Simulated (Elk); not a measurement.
Input and output for bcc Ba (111), 5 layers: DFT, PBE, all-electron APW+lo, Dirac cores, scalar-relativistic bands (Elk 11.2.3 with local patches).

The slab is cut from a bulk crystal relaxed on PAW files (its atoms may have been relaxed since).

Command: `OMP_NUM_THREADS=2 elk` It took 2.9 min on 2 threads of Intel(R) Xeon(R) Platinum 8259CL CPU @ 2.50GHz (Skylake/Cascade Lake), with other jobs on the host, peak memory 0.62 GiB.

```
tasks
  0
  41
  31
  115

xctype
  20

rgkmax
  7.0

gmaxvr
  12.0

lmaxapw
  8

lmaxo
  6

lmaxi
  3

nrmtscf
  1.5

nempty
  6

epspot
  1e-06

epsengy
  1e-05

maxscl
  120

lradstp
  4

swidth
  0.00367

tshift
  .false.

sppath
  './'

avec
  13.42917970004 0.00000000000 0.00000000000
  -6.71458985002 11.63001077223 0.00000000000
  0.00000000000 0.00000000000 43.09029098417

atoms
  1
  'Ba.in'
  5
  0.833333333333 0.166666666667 0.367129639679   0.000 0.000 0.000
  0.166666666667 0.833333333333 0.449982384067   0.000 0.000 0.000
  0.500000000000 0.500000000000 0.500000004587   0.000 0.000 0.000
  0.833333333333 0.166666666667 0.550017612361   0.000 0.000 0.000
  0.166666666667 0.833333333333 0.632870359305   0.000 0.000 0.000

ngridk
  5 5 1

plot1d
  2 120
  0.1300000000 0.2900000000 0.0000000000
  0.1300000000 0.2900000000 1.0000000000
```

Muffin-tin radii in the species files: Ba 2.79 bohr.

INFO.OUT (atomic units):

```
┌─────────────────────────┐
│ Elk code version 11.2.3 │
└─────────────────────────┘
All units are atomic (Hartree, Bohr, etc.)
┌─────────────────────────────────────────────────┐
│ Ground-state run starting from atomic densities │
└─────────────────────────────────────────────────┘
Lattice vectors :
   13.42917970       0.000000000       0.000000000
  -6.714589850       11.63001077       0.000000000
   0.000000000       0.000000000       43.09029098
Reciprocal lattice vectors :
  0.4678755849      0.2701280949      -0.000000000
   0.000000000      0.5402561898       0.000000000
   0.000000000      -0.000000000      0.1458144089
Unit cell volume      :    6729.906478
Brillouin zone volume :   0.3685789903E-01
Muffin-tin inner radius fraction :   0.1000000000E-01
Nuclei treated as point charges
Species : 1 (Ba)
 parameters loaded from : Ba.in
 name : barium
 nuclear charge    :   -56.00000000
 electronic charge :    56.00000000
 atomic mass :    250331.8071
 muffin-tin radius :    2.790000000
 number of radial points in muffin-tin :   1049
 inner part over the whole radius :   0.9893573057E-02
 number on inner part of muffin-tin    :    757
 approximate nuclear radius :   0.9171481901E-04
 number of mesh points to nuclear radius :    396
 atomic positions (lattice), magnetic fields (Cartesian) :
  1 :  -0.16666667  0.16666667  0.36712964    0.00000000  0.00000000  0.00000000
  2 :   0.16666667 -0.16666667  0.44998238    0.00000000  0.00000000  0.00000000
  3 :   0.50000000  0.50000000 -0.50000000    0.00000000  0.00000000  0.00000000
  4 :  -0.16666667  0.16666667 -0.44998239    0.00000000  0.00000000  0.00000000
  5 :   0.16666667 -0.16666667 -0.36712964    0.00000000  0.00000000  0.00000000
Total number of atoms per unit cell :    5
Total muffin-tin volume :    454.8531676
 ratio of muffin-tin to unit cell volume :   0.6758684820E-01
Spin treatment :
 spin-unpolarised
Number of Bravais lattice symmetries :   24
Number of crystal symmetries         :   12
Crystal has inversion symmetry
Real symmetric eigensolver will be used
k-point grid :      5     5     1
k-point offset :    0.000000000       0.000000000       0.000000000
k-point set is reduced with full crystal symmetry group
Total number of k-points :        5
Muffin-tin radius times maximum |G+k| :    7.000000000
 using average radius
Maximum |G+k| for APW functions       :    2.508960573
Maximum (1/2)|G+k|²                   :    3.147441580
Maximum |G| for potential and density :    12.00000000
Constant for pseudocharge density :    8
 order of it for each species :   15
 order of it for pair densities of each species (exact exchange by exxq0 0: 15) :   10
Radial integration step length :    4
G-vector grid sizes :     54    54   168
Number of G-vectors :   196557
Maximum angular momentum used for
 APW functions            :    8
 outer part of muffin-tin :    6
 inner part of muffin-tin :    3
Total nuclear charge    :   -280.0000000
Total core charge       :    180.0000000
Total valence charge    :    100.0000000
Total excess charge     :    0.000000000
Total electronic charge :    280.0000000
Effective Wigner radius, rₛ :    1.790279325
Number of empty states         :     30
Total number of valence states :     81
Total number of core states    :    180
Third-order local-orbitals added for an l without core states : T
Total number of local-orbitals :    160
Exchange-correlation functional :     20     0     0
 Perdew-Burke-Ernzerhof, Phys. Rev. Lett. 77, 3865 (1996)
 gradient requirement :    1
 generalised gradient approximation (GGA)
Smearing type :    3
 Fermi-Dirac
Smearing width :   0.3670000000E-02
Effective electronic temperature (K) :    1158.894341
Mixing type :    3
 Broyden mixing, J. Phys. A: Math. Gen. 17, L317 (1984)
Kohn-Sham potential initialised from atomic data
┌──────────────────────────────┐
│ Self-consistent loop started │
└──────────────────────────────┘
┌─────────────────┐
│ Loop number : 1 │
└─────────────────┘
Energies :
 Fermi                       :    -0.91207861089904E-01
 sum of occupied eigenvalues :     -25156.195292305
 electron kinetic            :      43437.464668589
 core electron kinetic       :      42118.298399266
 Coulomb                     :     -83146.715713551
 Coulomb potential           :     -67226.080844079
 nuclear-nuclear             :      2544.5989161900
 electron-nuclear            :     -104167.99293497
 Hartree                     :      18476.678305229
 Madelung                    :     -49533.675291511
 xc potential                :     -1367.5791168142
 exchange                    :     -976.47222041667
 correlation                 :     -15.208793228316
 electron entropic           :    -0.85325002678523E-02
 total energy                :     -40700.940591107
Density of states at Fermi energy :    180.7251111
 (states/Hartree/unit cell)
Estimated indirect band gap :   0.5809261898E-02
 from k-point 3 to k-point 1
Estimated direct band gap   :   0.7264815908E-02
 at k-point 3
Charges :
 core                        :    180.0000000
 valence                     :    100.0000000
 interstitial                :    11.83049071
 muffin-tins (core leakage)
  species : 1 (Ba)
   atom 1                    :    53.45089940     (  0.4840582875E-05)
   atom 2                    :    53.76020882     (  0.4871386807E-05)
   atom 3                    :    53.74729286     (  0.4870264490E-05)
   atom 4                    :    53.76020882     (  0.4871386807E-05)
   atom 5                    :    53.45089940     (  0.4840582875E-05)
[... lines left out ...]
 Fermi                       :    -0.88274138900914E-01
 sum of occupied eigenvalues :     -25155.516146718
 electron kinetic            :      43434.904829230
 core electron kinetic       :      42116.497429752
 Coulomb                     :     -83146.705539874
 Coulomb potential           :     -67227.945057353
 nuclear-nuclear             :      2544.5989161900
 electron-nuclear            :     -104166.10690055
 Hartree                     :      18474.802444489
 Madelung                    :     -49532.733011198
 xc potential                :     -1362.4759185955
 exchange                    :     -976.46278135876
 correlation                 :     -15.207417828751
 electron entropic           :    -0.86663636313522E-02
 total energy                :     -40703.479576196
Density of states at Fermi energy :    184.3867811
 (states/Hartree/unit cell)
Estimated indirect band gap :   0.5666660132E-02
 from k-point 3 to k-point 1
Estimated direct band gap   :   0.6336024839E-02
 at k-point 3
Charges :
 core                        :    180.0000000
 valence                     :    100.0000000
 interstitial                :    11.84109267
 muffin-tins (core leakage)
  species : 1 (Ba)
   atom 1                    :    53.45640475     (  0.4839187142E-05)
   atom 2                    :    53.75348166     (  0.4871929974E-05)
   atom 3                    :    53.73913451     (  0.4870700415E-05)
   atom 4                    :    53.75348166     (  0.4871929974E-05)
   atom 5                    :    53.45640475     (  0.4839187142E-05)
 total in muffin-tins        :    268.1589073
 total calculated charge     :    280.0000193
 total charge                :    280.0000000
 error                       :   0.1930734629E-04
RMS change in Kohn-Sham potential (target) :   0.2097475290     (  0.1000000000E-05)
Absolute change in total energy (target)   :    2.538985089     (  0.1000000000E-04)
[... loops left out ...]
┌──────────────────┐
│ Loop number : 19 │
└──────────────────┘
Energies :
 Fermi                       :    -0.69819861385018E-02
 sum of occupied eigenvalues :     -25135.288850225
 electron kinetic            :      43440.479462356
 core electron kinetic       :      42117.348693431
 Coulomb                     :     -83145.778838490
 Coulomb potential           :     -67281.091701173
 nuclear-nuclear             :      2544.5989161900
 electron-nuclear            :     -104111.03467719
 Hartree                     :      18420.656922510
 Madelung                    :     -49505.232987903
 xc potential                :     -1294.6766114085
 exchange                    :     -976.27688526536
 correlation                 :     -15.176456387544
 electron entropic           :    -0.10951988021421E-01
 total energy                :     -40696.763669775
Density of states at Fermi energy :    228.8201321
 (states/Hartree/unit cell)
Estimated indirect band gap :   0.8480944601E-02
 from k-point 1 to k-point 4
Estimated direct band gap   :   0.8754272801E-02
 at k-point 2
Charges :
 core                        :    180.0000000
 valence                     :    100.0000000
 interstitial                :    12.02487107
 muffin-tins (core leakage)
  species : 1 (Ba)
   atom 1                    :    53.56411793     (  0.4809984787E-05)
   atom 2                    :    53.61929509     (  0.4828931004E-05)
   atom 3                    :    53.60830290     (  0.4822618529E-05)
   atom 4                    :    53.61929509     (  0.4828931004E-05)
   atom 5                    :    53.56411793     (  0.4809984787E-05)
 total in muffin-tins        :    267.9751289
 total calculated charge     :    279.9999652
 total charge                :    280.0000000
 error                       :   0.3480514198E-04
RMS change in Kohn-Sham potential (target) :   0.7107871719E-07 (  0.1000000000E-05)
Absolute change in total energy (target)   :   0.2334854798E-07 (  0.1000000000E-04)
Convergence targets achieved
┌──────────────────┐
│ Loop number : 20 │
└──────────────────┘
Energies :
 Fermi                       :    -0.69819771796788E-02
 sum of occupied eigenvalues :     -25135.288847467
 electron kinetic            :      43440.479462745
 core electron kinetic       :      42117.348693497
 Coulomb                     :     -83145.778839667
 Coulomb potential           :     -67281.091686576
 nuclear-nuclear             :      2544.5989161900
 electron-nuclear            :     -104111.03469411
 Hartree                     :      18420.656938249
 Madelung                    :     -49505.232996379
 xc potential                :     -1294.6766236358
 exchange                    :     -976.27688536267
 correlation                 :     -15.176456406298
 electron entropic           :    -0.10951989884953E-01
 total energy                :     -40696.763670681
Density of states at Fermi energy :    228.8201815
 (states/Hartree/unit cell)
Estimated indirect band gap :   0.8480944120E-02
 from k-point 1 to k-point 4
Estimated direct band gap   :   0.8754271597E-02
 at k-point 2
Charges :
 core                        :    180.0000000
 valence                     :    100.0000000
 interstitial                :    12.02487091
 muffin-tins (core leakage)
  species : 1 (Ba)
   atom 1                    :    53.56411795     (  0.4809985107E-05)
   atom 2                    :    53.61929512     (  0.4828931374E-05)
   atom 3                    :    53.60830294     (  0.4822617726E-05)
   atom 4                    :    53.61929512     (  0.4828931374E-05)
   atom 5                    :    53.56411795     (  0.4809985107E-05)
 total in muffin-tins        :    267.9751291
 total calculated charge     :    279.9999652
 total charge                :    280.0000000
 error                       :   0.3480518211E-04
┌──────────────────────────────┐
│ Self-consistent loop stopped │
└──────────────────────────────┘
Wrote STATE.OUT
```

EVALCORE.OUT:

```
Species :    1 (Ba), atom :    1
 n =  1, l =  0, k =  1 :   -1368.063719    
 n =  2, l =  0, k =  1 :   -216.0491229    
 n =  2, l =  1, k =  1 :   -203.4966602    
 n =  2, l =  1, k =  2 :   -189.4672908    
 n =  3, l =  0, k =  1 :   -45.50378018    
 n =  3, l =  1, k =  1 :   -40.23770023    
 n =  3, l =  1, k =  2 :   -37.52566511    
 n =  3, l =  2, k =  2 :   -28.29172834    
 n =  3, l =  2, k =  3 :   -27.71360647    
 n =  4, l =  0, k =  1 :   -8.821024896    
 n =  4, l =  1, k =  1 :   -6.906877117    
 n =  4, l =  1, k =  2 :   -6.341619211    
Species :    1 (Ba), atom :    2
 n =  1, l =  0, k =  1 :   -1368.030283    
 n =  2, l =  0, k =  1 :   -216.0153443    
 n =  2, l =  1, k =  1 :   -203.4629067    
 n =  2, l =  1, k =  2 :   -189.4335256    
 n =  3, l =  0, k =  1 :   -45.47013312    
 n =  3, l =  1, k =  1 :   -40.20404900    
 n =  3, l =  1, k =  2 :   -37.49202018    
 n =  3, l =  2, k =  2 :   -28.25804364    
 n =  3, l =  2, k =  3 :   -27.67992460    
 n =  4, l =  0, k =  1 :   -8.787607877    
 n =  4, l =  1, k =  1 :   -6.873468730    
 n =  4, l =  1, k =  2 :   -6.308224117    
Species :    1 (Ba), atom :    3
 n =  1, l =  0, k =  1 :   -1368.030715    
 n =  2, l =  0, k =  1 :   -216.0157790    
 n =  2, l =  1, k =  1 :   -203.4633422    
 n =  2, l =  1, k =  2 :   -189.4339607    
 n =  3, l =  0, k =  1 :   -45.47051363    
 n =  3, l =  1, k =  1 :   -40.20443209    
 n =  3, l =  1, k =  2 :   -37.49239977    
 n =  3, l =  2, k =  2 :   -28.25843374    
 n =  3, l =  2, k =  3 :   -27.68031355    
 n =  4, l =  0, k =  1 :   -8.787869803    
 n =  4, l =  1, k =  1 :   -6.873722343    
 n =  4, l =  1, k =  2 :   -6.308468403    
Species :    1 (Ba), atom :    4
 n =  1, l =  0, k =  1 :   -1368.030283    
 n =  2, l =  0, k =  1 :   -216.0153443    
 n =  2, l =  1, k =  1 :   -203.4629067    
 n =  2, l =  1, k =  2 :   -189.4335256    
 n =  3, l =  0, k =  1 :   -45.47013312    
 n =  3, l =  1, k =  1 :   -40.20404900    
 n =  3, l =  1, k =  2 :   -37.49202018    
 n =  3, l =  2, k =  2 :   -28.25804364    
 n =  3, l =  2, k =  3 :   -27.67992460    
 n =  4, l =  0, k =  1 :   -8.787607877    
 n =  4, l =  1, k =  1 :   -6.873468730    
 n =  4, l =  1, k =  2 :   -6.308224117    
Species :    1 (Ba), atom :    5
 n =  1, l =  0, k =  1 :   -1368.063719    
 n =  2, l =  0, k =  1 :   -216.0491229    
 n =  2, l =  1, k =  1 :   -203.4966602    
 n =  2, l =  1, k =  2 :   -189.4672908    
 n =  3, l =  0, k =  1 :   -45.50378018    
 n =  3, l =  1, k =  1 :   -40.23770023    
 n =  3, l =  1, k =  2 :   -37.52566511    
 n =  3, l =  2, k =  2 :   -28.29172834    
 n =  3, l =  2, k =  3 :   -27.71360647    
 n =  4, l =  0, k =  1 :   -8.821024896    
 n =  4, l =  1, k =  1 :   -6.906877117    
 n =  4, l =  1, k =  2 :   -6.341619211
```

Next run (hole of 0.5 electron in 3d of the outer layer), as changes to the input before:

```diff
# blocks are written on one line here
-tasks: 0 | 41 | 31 | 115
+tasks: 0
+  2
+  'Ba_h1.in'
+  0.833333333333 0.166666666667 0.367129639679   0.000 0.000 0.000
-  5
-  0.833333333333 0.166666666667 0.367129639679   0.000 0.000 0.000
+  4
-plot1d: 2 120 | 0.1300000000 0.2900000000 0.0000000000 | 0.1300000000 0.2900000000 1.0000000000
```

Ba_h1.in (head):

```
 'Ba_h1'    : spsymb
  -56.0000    : spzn
  0.267261E-06    2.7900    58.1865    700    : rminsp, rmt, rmaxsp, nrmt
  19    : nstsp
   1   0   1   2.00000  T    : nsp, lsp, ksp, occsp, spcore
   2   0   1   2.00000  T
   2   1   1   2.00000  T
   2   1   2   4.00000  T
   3   0   1   2.00000  T
   3   1   1   2.00000  T
   3   1   2   4.00000  T
   3   2   2   4.00000  T
   3   2   3   5.50000  T
   4   0   1   2.00000  T
   4   1   1   2.00000  T
   4   1   2   4.00000  T
   4   2   2   4.00000  F
   4   2   3   6.00000  F
   5   0   1   2.00000  F
   5   1   1   2.00000  F
   5   1   2   4.00000  F
   6   0   1   2.00000  F
   6   1   1   0.50000  F
```

Last loop:

```
Loop number : 27
Energies :
 Fermi                       :    -0.87541008396260E-02
 sum of occupied eigenvalues :     -25152.057087074
 electron kinetic            :      43426.951736560
 core electron kinetic       :      42091.768613820
 Coulomb                     :     -83119.359510826
 Coulomb potential           :     -67285.879847763
 nuclear-nuclear             :      2544.5989161900
 electron-nuclear            :     -104053.46751968
 Hartree                     :      18389.509092660
 Madelung                    :     -49476.419586945
 xc potential                :     -1293.1289758703
 exchange                    :     -975.12045614250
 correlation                 :     -15.167003569164
 electron entropic           :    -0.13035904358713E-01
 total energy                :     -40682.708269883
Density of states at Fermi energy :    277.4861795
 (states/Hartree/unit cell)
Estimated indirect band gap :   0.6680360993E-02
 from k-point 1 to k-point 5
Estimated direct band gap   :   0.7776136384E-02
 at k-point 5
Charges :
 core                        :    179.5000000
 valence                     :    100.5000000
 interstitial                :    12.17867936
 muffin-tins (core leakage)
  species : 1 (Ba_h1)
   atom 1                    :    53.41942393     (  0.3213681111E-05)
  species : 2 (Ba)
   atom 1                    :    53.61516955     (  0.4826848858E-05)
   atom 2                    :    53.60396776     (  0.4821111062E-05)
   atom 3                    :    53.61854100     (  0.4828093672E-05)
   atom 4                    :    53.56421839     (  0.4810262496E-05)
 total in muffin-tins        :    267.8213206
 total calculated charge     :    279.9999659
 total charge                :    280.0000000
 error                       :   0.3411243893E-04
Wrote STATE.OUT
```

Next run (hole of 0.5 electron in 3d of the middle layer), as changes to the input before:

```diff
# blocks are written on one line here
+  'Ba.in'
+  4
+  0.833333333333 0.166666666667 0.367129639679   0.000 0.000 0.000
+  0.166666666667 0.833333333333 0.449982384067   0.000 0.000 0.000
+  0.833333333333 0.166666666667 0.550017612361   0.000 0.000 0.000
+  0.166666666667 0.833333333333 0.632870359305   0.000 0.000 0.000
-  0.833333333333 0.166666666667 0.367129639679   0.000 0.000 0.000
-  'Ba.in'
-  4
-  0.166666666667 0.833333333333 0.449982384067   0.000 0.000 0.000
-  0.833333333333 0.166666666667 0.550017612361   0.000 0.000 0.000
-  0.166666666667 0.833333333333 0.632870359305   0.000 0.000 0.000
```

Command: `OMP_NUM_THREADS=2 elk` It took 3.1 min on 2 threads of Intel(R) Xeon(R) Platinum 8259CL CPU @ 2.50GHz (Skylake/Cascade Lake) (shared host), peak memory 0.62 GiB.

Last loop:

```
Loop number : 22
Energies :
 Fermi                       :    -0.68017075066946E-02
 sum of occupied eigenvalues :     -25151.745315390
 electron kinetic            :      43426.920918806
 core electron kinetic       :      42091.773395713
 Coulomb                     :     -83119.347496498
 Coulomb potential           :     -67285.538805641
 nuclear-nuclear             :      2544.5989161900
 electron-nuclear            :     -104053.78549415
 Hartree                     :      18389.839081461
 Madelung                    :     -49476.578093677
 xc potential                :     -1293.1274285547
 exchange                    :     -975.11693242153
 correlation                 :     -15.169199698909
 electron entropic           :    -0.11463629265453E-01
 total energy                :     -40682.724173441
Density of states at Fermi energy :    244.5968467
 (states/Hartree/unit cell)
Estimated indirect band gap :   0.8007119816E-02
 from k-point 1 to k-point 3
Estimated direct band gap   :   0.8281779725E-02
 at k-point 4
Charges :
 core                        :    179.5000000
 valence                     :    100.5000000
 interstitial                :    12.19654065
 muffin-tins (core leakage)
  species : 1 (Ba)
   atom 1                    :    53.56192151     (  0.4808202135E-05)
   atom 2                    :    53.61597682     (  0.4826994953E-05)
   atom 3                    :    53.61597682     (  0.4826994953E-05)
   atom 4                    :    53.56192151     (  0.4808202135E-05)
  species : 2 (Ba_h1)
   atom 1                    :    53.44766269     (  0.3220315989E-05)
 total in muffin-tins        :    267.8034594
 total calculated charge     :    279.9999887
 total charge                :    280.0000000
 error                       :   0.1132915571E-04
Wrote STATE.OUT
```

Spin–orbit coupling is left out of the bands (the Dirac cores keep it), which matters for the heavy atoms. The cell is 1×1, so reconstructions are forbidden, and in slabs of four or five layers the relaxations can be far larger than at a real surface. Elk's basis wasn't converged run by run; on seven test crystals its gaps without spin–orbit coupling lay within 0.04 eV of a second all-electron code.
